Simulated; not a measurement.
# CsCl-type BaO

The computed numbers are results of PBEsol, scalar-relativistic (no spin polarisation) in a plane-wave PAW code at 420 eV, 10×10×10 k-mesh. The datasets are the program's generated set soft_2.

```
Ba O
1.0
     3.27565    0.00000    0.00000
     0.00000    3.27565    0.00000
     0.00000    0.00000    3.27565
Ba O
1 1
Cartesian
  0.0000 0.0000 0.0000
  1.6378 1.6378 1.6378
```

This is a trial structure: the heavier alkaline earths' oxides and chalcogenides take the rock-salt structure.

Q: What is the high-frequency dielectric tensor ε∞ (density-functional perturbation theory, local fields included)?

A: 5.39 (isotropic)

Q: List the optical modes at the zone centre without the LO–TO term, with degeneracy and infrared intensity.

A: 
```json
{"ω (cm⁻¹)": "-53", "degeneracy": "3", "IR intensity ((D/Å)²/u)": "41.22"}
```
Negative values stand for imaginary frequencies: the structure is unstable against them.

Q: Where do the optical modes lie for q → 0 along (0.00, 0.00, 1.00), with the long-range field?

A: -53 (×2), 390 cm⁻¹.

Q: Where do the optical modes lie for q → 0 along (0.00, 1.00, 0.00), with the long-range field?

A: -53 (×2), 390 cm⁻¹.

Q: Sketch the imaginary part of the dielectric function for independent particles (no excitons, no local fields), averaged over directions.

A: On a grid of 0.25 eV up to 12 eV it peaks at 8.25 eV with ε2 = 10.6; the gap on the mesh is 1.75 eV, and the smallest direct one, where absorption can begin, 1.75 eV.
```
ħω (eV)    ε2
   0.00  0.00
   0.50  0.00
   1.00  0.00
   1.50  0.00
   2.00  0.40
   2.50  0.42
   3.00  0.40
   3.50  0.40
   4.00  1.40
   4.50  4.05
   5.00  4.43
   5.50  6.26
   6.00  7.34
   6.50  5.72
   7.00  4.91
   7.50  5.53
   8.00  8.28
   8.50  8.33
   9.00  3.71
   9.50  2.49
  10.00  1.33
  10.50  1.24
  11.00  1.93
  11.50  0.93
  12.00  0.68
```

An ε∞ of 5.39 means a refractive index of √ε∞ = 2.32 below the gap, far above the lattice modes.

The mean Born charge of Ba is 2.92 against a formal +2. It exceeds the formal charge because moving the ion changes its mixing with the anions' p states, and electrons flow along the bond.

Semilocal functionals make the gap too small and so ε∞ somewhat too large. Scalar-relativistic only: spin–orbit splittings of the heavy atoms' levels are missing.

Wall-clock times: PBEsol single point (2 atoms), 6 s; PBEsol phonon run, 11 s. They ran on 4 threads of Arm Neoverse V1. Launch command: `dft run input.yaml --threads 4 --pin off --max-ram 8192MiB --backend cpu --events-out ev --progress --plain --runs-dir out`. The times give a sense of scale, and aren't a controlled comparison. The hosts were shared with other jobs. The program was a development build.
